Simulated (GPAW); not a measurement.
Crystal: ZnP.

```xyz
2
Lattice="3.4194 0.0000 0.0000 0.0000 3.4194 0.0000 0.0000 0.0000 3.4194" Properties=species:S:1:pos:R:3 pbc="T T T"
Zn    0.0000    0.0000    0.0000
P     1.7097    1.7097    1.7097
```

The cell was built by a generator and needn't be a form met in nature.

Base run:

* Program: GPAW 26.7.0
* Functional: BLYP
* Potentials or basis: PAW data sets generated in the run's folder for this functional
* Cutoff: 600 eV
* Basis: pw
* k mesh: 8 × 8 × 8
* Occupations: fermi-dirac, width 0.05 eV
* Spin: no spin polarisation

Its results: pressure -6.7 GPa.

**Question.** After a change of settings the same cell gave: pressure -13.4 GPa. Which change was it?
A. functional from BLYP to PBEsol
B. functional from BLYP to r2SCAN; potentials or basis from PAW data sets generated in the run's folder for this functional to GPAW PAW data sets (gpaw-data 1.2.1)
C. functional from BLYP to revPBE; potentials or basis from PAW data sets generated in the run's folder for this functional to the program's PAW data sets (release 1.2.1) made for this functional
D. functional from BLYP to RPBE; potentials or basis from PAW data sets generated in the run's folder for this functional to the program's PAW data sets (release 1.2.1) made for this functional

**Answer.** B.

Caveats: the PAW data sets were made with another functional, which shifts forces and pressure a little (some runs).

Runs at the PBE level aren't shown here.

Time and hardware: 6 timed runs behind this (inputs of 2 atoms) took 26 to 79 s of wall time each (median 28 s), on one thread of Intel Xeon Platinum 8259CL (Skylake/Cascade Lake). Of these: revPBE band structure, 26 s; RPBE band structure, 26 s; PBEsol band structure, 29 s; BLYP band structure, 36 s; r2SCAN band structure, 79 s. The times give a sense of scale, and aren't a controlled comparison. The hosts were shared with other jobs.
